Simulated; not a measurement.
Level of theory: DFT PBE, scalar-relativistic, plane waves, PAW, and for the lanthanide a 4f-in-core norm-conserving potential. Settings: cutoff 770 eV, Γ-centred meshes spaced at most about 0.3 Å⁻¹, and about 0.25 Å⁻¹ or finer for metals (2π included), Gaussian smearing. No spin polarisation.

These are static total energies at zero pressure.

Two forms of ErB4O were relaxed alike.

1. Space group F222 (No. 22), orthorhombic, a = 5.451 Å, b = 6.191 Å, c = 9.531 Å. Around Er lie 4 B at 2.55 Å, 4 B at 2.84 Å and 4 O at 3.15 Å; around B on its first site lie 1 O at 1.36 Å, 2 B at 1.62 Å, 2 B at 2.72–2.73 Å and 2 Er at 2.84 Å; B on its second site has 2 B at 1.62 Å, 1 B at 1.75 Å and 2 Er at 2.55 Å; around O lie 2 B at 1.36 Å, 4 B at 2.86 Å and 4 Er at 3.15 Å.

2. Space group P2 (No. 3), monoclinic, a = 3.165 Å, b = 5.046 Å, c = 4.436 Å, β = 104.5°. Around Er lie 2 O at 2.27 Å, 4 B at 2.64–2.67 Å and 2 B at 2.90 Å; B on its first site has 3 B at 1.68–1.73 Å, 1 B at 2.38 Å, 1 B at 2.56 Å and 2 Er at 2.64–2.67 Å; around B on its second site lie 1 O at 1.61 Å, 3 B at 1.70–1.80 Å, 1 B at 2.38 Å, 1 B at 2.56 Å, 1 O at 2.72 Å and 1 Er at 2.90 Å; around O lie 2 B at 1.61 Å and 2 Er at 2.27 Å.

**Question.** Which would you expect to be lower, and how large is the difference?

**Answer.** Cell 2 is lower, by 65 meV/atom. Cell 1 has space group F222 (No. 22), 13.4 Å³/atom and no gap on its mesh; cell 2 has space group P2 (No. 3), 11.4 Å³/atom and no gap. Counting B or Er atoms around O (for each partner element, those within 1.25 times its shortest distance or 1.15 times the sum of covalent radii, where it is the nearest in units of that sum or under 1.3; a plus sign parts groups by distance over the sum of covalent radii), cell 1 has O 2+4 and cell 2 has O 2+2. Cell 1 holds B–B units of three or more atoms (shortest 1.62 Å); cell 2 holds B–B nets (shortest 1.68 Å). The denser one is the lower, and pressure would at first widen the difference. Both come from invented guesses. The lowest form computed isn't among them: it has space group R3m (No. 160), 11.7 Å³/atom and lies 111 meV/atom below the best shown.

Cells relaxed within their symmetry can be saddle points. Some structure types and database cells were kept out of the candidates from the start, so a known form may be missing.

The lanthanide is trivalent by construction, without f bands, f moments or other valences.
